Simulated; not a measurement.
Start of a relaxation of Ga4SbAs3:

```cif
data_structure
_symmetry_space_group_name_H-M 'P3m1'
_symmetry_Int_Tables_number 156
_cell_length_a 3.9490
_cell_length_b 3.9490
_cell_length_c 13.0250
_cell_angle_alpha 90.000
_cell_angle_beta 90.000
_cell_angle_gamma 120.000
_cell_volume 175.90
loop_
_atom_site_label
_atom_site_type_symbol
_atom_site_symmetry_multiplicity
_atom_site_Wyckoff_symbol
_atom_site_fract_x
_atom_site_fract_y
_atom_site_fract_z
_atom_site_occupancy
Ga1 Ga 1 b 0.33333 0.66667 0.49999 1
Ga2 Ga 1 b 0.33333 0.66667 0.99999 1
Ga3 Ga 1 c 0.66667 0.33333 0.24999 1
Ga4 Ga 1 c 0.66667 0.33333 0.74999 1
Sb1 Sb 1 b 0.33333 0.66667 0.18701 1
As1 As 1 b 0.33333 0.66667 0.68701 1
As2 As 1 c 0.66667 0.33333 0.43701 1
As3 As 1 c 0.66667 0.33333 0.93701 1
```

Theory: DFT PBE, scalar-relativistic, plane waves, PAW. Cutoff 420 eV, Gaussian smearing, Γ-centred meshes. Cell and atoms relax first on a coarse mesh and then on a finer one. In between, the cell is made exact in the group found at 0.06 Å. In metals the finer mesh still leaves noise of several meV/atom or more. The steps can't lower the symmetry of their start. No spin polarisation.

A guess keeps its type if space group and coordination stay and the shape of the cell changes little (axis ratios within about 15 %, angles within 6°); the volume may change.

Q: Will the relaxed cell still be of the starting type?

A: It keeps its type. The symmetry stays P3m1 (No. 156). The volume per atom grows by 14.8 %, from 22.0 to 25.2 Å³. The shortest distance goes from 2.42 Å (Ga–As and Ga–Sb) to 2.49 Å (Ga–As). The ratio c/a of the conventional cell changes by a factor of 1.00. Counting neighbours within 15 % of an atom's shortest distance, the start has As 4, Ga 4, Sb 4 and the end As 4, Ga 4, Sb 4.

The zero of energy is the elements' standard structures at the same level; no fitted shifts are applied.

Q: At what energy does it end?

A: −0.27 eV/atom.

The last run used a 12×12×4 mesh (in the run's order of axes) for its 8-atom cell and Gaussian smearing of 0.10 eV. These runs have no spin–orbit coupling, which can matter for Sb. The reference form of As is held partly by dispersion forces, which this level lacks. A structure relaxed within its symmetry needn't be a true minimum. Another cell of Ga4SbAs3 relaxed alike, in P-4m2, lies 17 meV/atom lower, so this cell isn't the stable form at this level.

Wall-clock times with 8 atoms in the input, where recorded: PBE single point, 28 s; PBE cell relaxation (3 runs), 2.2 to 10 min each. They ran on one thread of Intel Xeon at 2.5 GHz (Skylake/Cascade Lake). Launch command: `dft run input.yaml --threads 1 --pin off --max-ram 2560MiB --backend cpu --events-out ev --progress --plain --runs-dir out`. Each time covers all that its run computed. The hosts were shared, and the program was a development build.
